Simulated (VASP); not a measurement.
Crystal: BaCu.

```xyz
2
Lattice="0.0000 2.9876 2.9876 2.9876 0.0000 2.9876 2.9876 2.9876 0.0000" Properties=species:S:1:pos:R:3 pbc="T T T"
Ba    0.0000    0.0000    0.0000
Cu    2.9876    2.9876    2.9876
```

The cell was built by a generator and needn't be a form met in nature.

- Program: VASP 6.6.1
- Task: relaxation of cell and atoms
- Functional: PBE
- Potentials or basis: VASP PAW PBE potentials, release 64 (Ba_sv, Cu)
- Cutoff: 600 eV
- k mesh: 8 × 8 × 8
- Occupations: methfessel-paxton, width 0.1 eV
- Spin: no spin polarisation

At the start: pressure 11.9 GPa; volume 26.67 Å³/atom.

Question: How do energy, volume and symmetry change on relaxing?

Answer: Over 4 steps the energy falls by 289.3 meV/atom and the volume is 36.64 Å³/atom (+37.4 %); space group Fm-3m (No. 225, to 0.05 Å).

Step by step:
| step | energy change (eV) | largest force (eV/Å) | pressure (GPa) | volume (Å³) |
| --- | --- | --- | --- | --- |
| 1 | 0.0000 | 0.0000 | 11.88 | 53.33 |
| 2 | -0.5689 | 0.0000 | 0.95 | 70.10 |
| 3 | -0.5783 | 0.0000 | -0.11 | 73.73 |
| 4 | -0.5785 | 0.0000 | -0.07 | 73.28 |

Final structure:
```xyz
2
Lattice="0.0000 3.3213 3.3213 3.3213 0.0000 3.3213 3.3213 3.3213 0.0000" Properties=species:S:1:pos:R:3 pbc="T T T"
Ba    0.0000    0.0000    0.0000
Cu    3.3213    3.3213    3.3213
```

Caveat: the volume moved by over 15 % at a fixed basis, so the end points are rough.

Cost: the PBE cell relaxation behind this (2 atoms in its input) took 77 s on one MPI rank of Intel Xeon Platinum 8488C (Sapphire Rapids). Command: `mpirun -np 1 vasp_std > vasp.out`. The host was shared, so the time is rough.
